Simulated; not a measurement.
CsH (honeycomb monolayer) was relaxed with 5 functionals in a PAW code, cell and atoms free, the symmetry of the start kept (meshes: PBE 6×6×1, r2SCAN 6×6×1, PBEsol 6×6×1, LDA 6×6×1, HSE06 6×6×1). The cell comes from a prototype generator: it can be a known phase or a hypothetical one. Spin polarisation is off.

The HSE06 result:
```
Cs H
1.0
     5.05267    0.00000    0.00000
    -2.52633    4.37574    0.00000
     0.00000    0.00000   24.60000
Cs H
1 1
Cartesian
  0.0000 2.9172 8.2000
  2.5263 1.4586 8.2000
```
Periodic in the plane only; c spans the vacuum.

The sheet's in-plane cell has a = 5.053 Å, b = 5.053 Å (γ = 120.0°), and its outermost atoms lie 0.00 Å apart along the normal. Around Cs lie 3 H at 2.92 Å; around H lie 3 Cs at 2.92 Å.

**Question.** What lattice does PBEsol give?

**Answer.** a = 4.971 Å; the area differs by -3.2 % from HSE06's. Cs is surrounded by 3 H at 2.87 Å; H is surrounded by 3 Cs at 2.87 Å.

**Question.** What lattice does PBE give?

**Answer.** a = 5.042 Å; the area differs by -0.4 % from HSE06's. Cs is surrounded by 3 H at 2.91 Å; H is surrounded by 3 Cs at 2.91 Å.

**Question.** Held at the r2SCAN cell, what mean stress do LDA and PBE find, and does its sign point to their own minimum?

**Answer.** Yes. LDA -0.41 N/m, and its relaxed area is -8.2 % from r2SCAN's; PBE -0.06 N/m, and its relaxed area is -1.8 % from r2SCAN's. Compression counts positive, so a positive stress asks for a larger cell.

Time and hardware: 7 timed runs behind this (inputs of 2 atoms) took 3 s to 2 min of wall time each (median 13 s), on 2 threads of AMD EPYC 7R13 (Zen 3), plus one NVIDIA H100 GPU for 5 of the runs. Among them: LDA single point, 3 s on 2 threads; HSE06 relaxation, 2 min on one NVIDIA H100 GPU, with 2 threads. The times give a sense of scale, and aren't a controlled comparison. The hosts were shared, and the program was a development build.
